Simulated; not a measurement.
# Ga2SeS: levels at named points

An exercise on one series of results from a longer session: the logs are not shown, and one member is left open.

Program: an electronic-structure code. Level of theory: DFT PBE+D3(BJ), scalar-relativistic, plane waves, PAW. These are calculated values, not measurements.

That is the level of the relaxation; later steps name their own.

## Starting point

It takes space group Pm (No. 6, monoclinic). Conventional cell: a = 6.328 Å, b = 3.653 Å, c = 15.796 Å, α = 90.00°, β = 90.00°, γ = 90.00°. Around Ga (site symmetry m) lie 3 S at 2.38 Å and 1 Ga at 2.53 Å. Ga (site symmetry m) is surrounded by 3 Se at 2.38 Å and 1 Ga at 2.53 Å. Around Ga (site symmetry m) lie 2 Se at 2.38 Å and 1 S at 2.38 Å and 1 Ga at 2.53 Å. Ga (site symmetry m) has 2 S at 2.38 Å and 1 Se at 2.38 Å and 1 Ga at 2.53 Å as nearest neighbours. Only part of the 16 independent sites is listed.

Coordinates:

```cif
data_structure
_symmetry_space_group_name_H-M 'P 1'
_symmetry_Int_Tables_number 1
_cell_length_a 7.3069
_cell_length_b 3.6534
_cell_length_c 15.7959
_cell_angle_alpha 90.000
_cell_angle_beta 90.000
_cell_angle_gamma 120.000
_cell_volume 365.18
loop_
_atom_site_label
_atom_site_type_symbol
_atom_site_fract_x
_atom_site_fract_y
_atom_site_fract_z
_atom_site_occupancy
Ga1 Ga 0.16667 0.66667 0.17000 1
Ga2 Ga 0.66667 0.66667 0.17000 1
Ga3 Ga 0.33333 0.33333 0.67000 1
Ga4 Ga 0.83333 0.33333 0.67000 1
Ga5 Ga 0.16667 0.66667 0.33000 1
Ga6 Ga 0.66667 0.66667 0.33000 1
Ga7 Ga 0.33333 0.33333 0.83000 1
Ga8 Ga 0.83333 0.33333 0.83000 1
Se1 Se 0.16667 0.66667 0.60000 1
Se2 Se 0.66667 0.66667 0.60000 1
S1 S 0.33333 0.33333 0.10000 1
S2 S 0.83333 0.33333 0.10000 1
Se3 Se 0.16667 0.66667 0.90000 1
S3 S 0.66667 0.66667 0.90000 1
Se4 Se 0.33333 0.33333 0.40000 1
S4 S 0.83333 0.33333 0.40000 1
```

Set-up of the first run:

(A quick probe on a coarse mesh, which set the mesh and smearing, is not shown.)

File input.yaml:

```yaml
crystal:
  lattice:
    - [7.30686203, 0.0, 0.0]
    - [-1.82671551, 3.16396407, 0.0]
    - [0.0, 0.0, 15.79586632]
  atoms:
    - { symbol: Ga, position: [0.16666667, 0.66666667, 0.17] }
    - { symbol: Ga, position: [0.66666667, 0.66666667, 0.17] }
    - { symbol: Ga, position: [0.33333333, 0.33333333, 0.67] }
    - { symbol: Ga, position: [0.83333333, 0.33333333, 0.67] }
    - { symbol: Ga, position: [0.16666667, 0.66666667, 0.33] }
    - { symbol: Ga, position: [0.66666667, 0.66666667, 0.33] }
    - { symbol: Ga, position: [0.33333333, 0.33333333, 0.83] }
    - { symbol: Ga, position: [0.83333333, 0.33333333, 0.83] }
    - { symbol: Se, position: [0.16666667, 0.66666667, 0.6] }
    - { symbol: Se, position: [0.66666667, 0.66666667, 0.6] }
    - { symbol: S, position: [0.33333333, 0.33333333, 0.1] }
    - { symbol: S, position: [0.83333333, 0.33333333, 0.1] }
    - { symbol: Se, position: [0.16666667, 0.66666667, 0.9] }
    - { symbol: S, position: [0.66666667, 0.66666667, 0.9] }
    - { symbol: Se, position: [0.33333333, 0.33333333, 0.4] }
    - { symbol: S, position: [0.83333333, 0.33333333, 0.4] }
basis:
  ecutwfc: 420
kpoints:
  mp_grid: { grid: [6, 6, 2] }
hamiltonian:
  xc: pbe
  dispersion: d3bj
scf:
  occupations: { method: gaussian, width: 0.1 }
output:
  forces: true
  stress: true
  eigenvalues: true
relax:
  adjacent_minimum: "off"
  f_tol: 0.05
  max_steps: 80
  cell: { stress_tol: 0.5 }
```

On the command line:

```
dft run input.yaml --threads 4 --pin off --max-ram 10240MiB --backend cpu --events-out ev --progress --plain --runs-dir out
```

Among the steps run: Coarse relaxation; The relaxation; Band edges over the whole zone; Levels with PBE+D3(BJ); Levels with PBE+D3(BJ) on the hybrid's mesh; The run at HSE06; Levels with PBE+D3(BJ), spin-orbit coupling; The run at r2SCAN.

One table of the session follows, with a row left open; its other results are not shown here.

| level | gap (eV) | least direct gap (eV) |
| --- | --- | --- |
| PBE+D3(BJ) | 1.19 | 1.19 |
| PBE+D3(BJ) on the hybrid's mesh | 1.18 | 1.18 |
| HSE06 | 2.04 | 2.04 |
| PBE+D3(BJ), spin-orbit coupling | ? | ? |
| r2SCAN | 1.64 | 1.64 |

Estimate the missing values for PBE+D3(BJ), spin-orbit coupling.

**Answer.** gap (eV): 1.17; least direct gap (eV): 1.17. In the column «gap (eV)» it is the lowest.

Gaps are by band count over the mesh and the named points; a gap of 0 means that the bands overlap or touch.

Time and hardware: 9 timed runs behind this (inputs of 16 atoms) took 16 s to 13 min of wall time each (median 4.5 min), on 4 threads of Intel Xeon Platinum 8259CL (Skylake/Cascade Lake). Among them: PBE+D3(BJ) single point, 20 s; PBE+D3(BJ) cell relaxation (2 runs), 4.5 to 11 min each. This isn't a like-for-like benchmark. The hosts were shared, so the times are rough. The program was a development build.
